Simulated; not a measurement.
Structure optimisation: rhenium, dhcp

These are results of DFT, RPBE, plane waves (420 eV) with PAW, scalar-relativistic, not measurements. The PAW files were generated under PBE, with cores re-solved for the functional.

k-point mesh 13×13×4, Fermi-Dirac smearing 0.1 eV, no spin polarisation. Cell and atoms relax.

Starting structure:

```xyz
4
Lattice="2.7505 0.0000 0.0000 -1.3753 2.3820 0.0000 0.0000 0.0000 8.9832" Properties=species:S:1:pos:R:3 pbc="T T T"
Re    0.0000    0.0000    0.0000
Re    0.0000    0.0000    4.4916
Re    0.0000    1.5880    2.2458
Re    1.3753    0.7940    6.7374
```

Problem. What cell does the relaxation end in?

Solution. P6_3/mmc with a = 2.787 Å, c = 8.985 Å (c/a = 3.224); 15.11 Å³ per atom against 14.71 at the start (2.7 %).

Problem. How much energy does the relaxation gain?

Solution. 14.4 meV per atom.

Path of the relaxation (the plane waves are chosen anew near the end, which can shift the energy a little):

| step | E − E(final) (meV/atom) | V (Å³/atom) | P (GPa) | max force (eV/Å) |
| --- | --- | --- | --- | --- |
| 0 | 14.37 | 14.714 | 9.92 | 0.000 |
| 1 | 0.88 | 15.167 | -1.35 | 0.000 |
| 2 | 0.47 | 15.108 | -0.01 | 0.000 |
| 3 | 0.47 | 15.108 | 0.00 | 0.000 |
| 4 | 0.00 | 15.108 | 0.00 | 0.000 |

The RPBE relaxation behind this (4 atoms in its input) took 17 s of wall time on 2 threads of Intel Xeon Platinum 8375C (Ice Lake). The host was shared, and the program was a development build.
